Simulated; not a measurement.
All numbers below come from an electronic-structure code, DFT PBE, scalar-relativistic, plane waves, PAW. All cells share a 420 eV cutoff and Γ-centred k meshes spaced at most about 0.3 Å⁻¹ (2π included). No spin polarisation in the final relaxations.

These are static total energies at zero pressure. All come from trial cells, and lower structures may exist.

**Question.** Order these relaxed structures of BeH2 by energy, lowest first, with the energy over the lowest of them.
1.

```
CELL_PARAMETERS angstrom
3.34199 -3.60452 0.00000
3.34199 3.60452 0.00000
0.00000 0.00000 4.04780
ATOMIC_POSITIONS crystal
Be 0.85307 0.53512 0.63413
Be 0.14693 0.46488 0.13413
Be 0.53512 0.85307 0.36587
Be 0.46488 0.14693 0.86587
H 0.97791 0.36509 0.40308
H 0.02209 0.63491 0.90308
H 0.79455 0.79455 0.50000
H 0.60974 0.39026 0.75000
H 0.39026 0.60974 0.25000
H 0.20545 0.20545 0.00000
H 0.63491 0.02209 0.09692
H 0.36509 0.97791 0.59692
```

2.

```
CELL_PARAMETERS angstrom
9.22654 0.00000 0.00000
0.00000 4.31536 0.00000
0.00000 0.00000 4.43330
ATOMIC_POSITIONS crystal
Be 0.38237 0.50000 0.21554
Be 0.61763 0.50000 0.78446
Be 0.88237 0.50000 0.78446
Be 0.11763 0.50000 0.21554
Be 0.00000 0.00000 0.50000
Be 0.50000 0.00000 0.50000
H 0.50000 0.50000 0.00000
H 0.25000 0.50000 0.03691
H 0.38982 0.23308 0.39827
H 0.38982 0.76692 0.39827
H 0.75000 0.50000 0.96309
H 0.61018 0.23308 0.60173
H 0.61018 0.76692 0.60173
H 0.00000 0.50000 0.00000
H 0.88982 0.23308 0.60173
H 0.88982 0.76692 0.60173
H 0.11018 0.23308 0.39827
H 0.11018 0.76692 0.39827
```

3.

```
CELL_PARAMETERS angstrom
4.37686 0.00000 0.00000
-2.18843 3.79047 0.00000
0.00000 0.00000 4.71852
ATOMIC_POSITIONS crystal
Be 0.00000 0.50000 0.33333
Be 0.50000 0.50000 0.66667
Be 0.50000 0.00000 0.00000
H 0.80776 0.61553 0.50000
H 0.19224 0.38447 0.50000
H 0.80776 0.19224 0.16667
H 0.19224 0.80776 0.16667
H 0.38447 0.19224 0.83333
H 0.61553 0.80776 0.83333
```

**Answer.** 1 (0 meV/atom), 3 (14 meV/atom), 2 (165 meV/atom). Forms: 1 C222_1; 3 P6_422; 2 Pmma. Counting H atoms around Be (those within 1.25 times the shortest such distance or 1.15 times the sum of covalent radii): cell 1 has Be 4; cell 3 has Be 4; cell 2 has Be 4.

With hydrogen, zero-point motion can shift such differences by 10 meV/atom or more. With atoms moved at random, C222_1 came back. Other cells relaxed within their symmetry can be saddle points; a later kick test found a lower structure for BeH2 P6_422. The part of the Crystallography Open Database at hand lists BeH2 in space group No. 72, which no cell shown has. Some candidate types were left out of the draw beforehand, so a known form may be missing.

Timing: 3 of the runs behind this (PBE cell relaxation; inputs of 9 to 18 atoms) needed 7 to 41 s of wall time each, on one thread of various Arm Neoverse and Intel Xeon processors. Launch command: `dft run input.yaml --threads 1 --pin off --max-ram 2560MiB --backend cpu --events-out ev --progress --plain --runs-dir out`. The hosts were shared, so the times are rough. The program was a development build.
